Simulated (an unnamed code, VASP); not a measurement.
**ZnF2: VASP beside the unnamed code**

```
Zn F
1.0
     2.43398    0.00000    0.00000
    -1.21699    2.10789    0.00000
     0.00000    0.00000   32.00000
Zn F
1 2
Direct
  0.00000 0.00000 0.50000
  0.33333 0.66667 0.53226
  0.66667 0.33333 0.46774
```

The cell was built by a generator and needn't be a form met in nature.

Alike in both runs: task single point; functional PBE; dispersion D3(BJ); k mesh 9 × 9 × 1; occupations gaussian, width 0.1 eV; no spin polarisation.

|  | VASP | unnamed code |
| --- | --- | --- |
| version | VASP 6.6.1 | unnamed code |
| potentials or method | VASP PAW PBE potentials, release 64 (Zn, F) | scalar-relativistic, plane waves, PAW |
| plane-wave cutoff (eV) | 520 | 420 |
| valence electrons in the cell | 26 | 26 |

|  | VASP | unnamed code | unnamed code less VASP |
| --- | --- | --- | --- |
| gap on the k mesh at the Fermi level (eV) | 5.92 | 6.00 | +0.084 |
| least direct gap on the mesh (eV) | 5.92 | 6.00 | +0.084 |
| rms of the force components (eV/Å) | 4.583 | 4.345 | -0.2376 |

Atom by atom the forces differ by 0.238 eV/Å (rms over components).

A hybrid or GW would open this gap; PBE tends to underestimate it.
